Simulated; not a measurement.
## Calculated electric field gradients for Ta2O5 at a changed volume

The cell is a COD entry, relaxed with PBE at fixed cell and then changed (volume scaled by 0.98, ions relaxed).

```cif
data_Ta2O5
_symmetry_space_group_name_H-M 'Pccm'
_symmetry_Int_Tables_number 49
_cell_length_a 3.6523
_cell_length_b 6.1753
_cell_length_c 7.7417
_cell_angle_alpha 90.000
_cell_angle_beta 90.000
_cell_angle_gamma 90.000
loop_
_atom_site_label
_atom_site_type_symbol
_atom_site_symmetry_multiplicity
_atom_site_Wyckoff_symbol
_atom_site_fract_x
_atom_site_fract_y
_atom_site_fract_z
Ta1 Ta 2 b 0.5000 0.5000 0.5000
Ta3 Ta 2 a 0.0000 0.0000 0.5000
O5 O 4 q 0.9989 0.6777 0.5000
O9 O 2 h 0.5000 0.5000 0.7500
O11 O 2 d 0.5000 0.0000 0.5000
O13 O 2 e 0.0000 0.0000 0.7500
```

One atom of each set is listed.

All values are calculated (DFT, PBE, plane waves and PAW, scalar-relativistic, 420 eV cutoff, Γ-centred 7×4×3 k-points, Fermi–Dirac smearing 0.02 eV), not measured.

C_Q = eQV_zz/h, which is 24.18 MHz for Q = 1 b and V_zz = 10²¹ V/m²; η = (V_xx − V_yy)/V_zz.

¹⁸¹Ta: I = 7/2, Q = 3170 mb; 17O: I = 5/2, Q = -25.58 mb. Quadrupole moments are those of Pyykkö's year-2017 table.

Task: Which values are expected at the nuclei?

Result: 

| site | atoms | first shell | V_zz (10²¹ V/m²) | η | C_Q (MHz) |
| --- | --- | --- | --- | --- | --- |
| Ta1 | 2 | 6 O at 1.94–2.13 Å | 74.4 | 0.74 | 5702 |
| Ta3 | 2 | 6 O at 1.83–1.99 Å | 49.8 | 0.96 | 3815 |
| O5 | 4 | 3 Ta at 1.99–2.13 Å | 6.23 | 0.48 | -3.85 |
| O9 | 2 | 2 Ta at 1.94 Å, angle 180° | -2.52 | 0.99 | 1.56 |
| O11 | 2 | 2 Ta at 1.83 Å, angle 180° | 7.19 | 0.13 | -4.45 |
| O13 | 2 | 2 Ta at 1.94 Å, angle 180° | -2.20 | 0.46 | 1.36 |

This high-symmetry form of Ta2O5 is unstable when cold, to bending of the straight metal–oxygen–metal chains of this idealised model. The symmetry of the cell holds that distortion back, wholly or in part, and it would change the field gradients, the more the larger the distortion. Without spin–orbit coupling the gradients at and beside Ta can be off by some per cent, at some sites by more. With these PAW files V_zz is typically within 2 to 3 % of all-electron values, but misses above 10 % occur on Ta. With a gap of 0.5 eV on this mesh, the gradients can still move by some per cent as the k-mesh gets denser. At this changed cell the PBE pressure is 14 GPa. Where η is near 1 the sign of V_zz means little.

The relaxation (2 steps) took 11 s of wall time (40 s of CPU time) and 0.72 GiB at its peak, on 4 threads of Arm Neoverse V1 (aarch64; 8 cores open to the job, memory cap 8.0 GiB, no GPU), a shared host with a load of 0.3 a core.
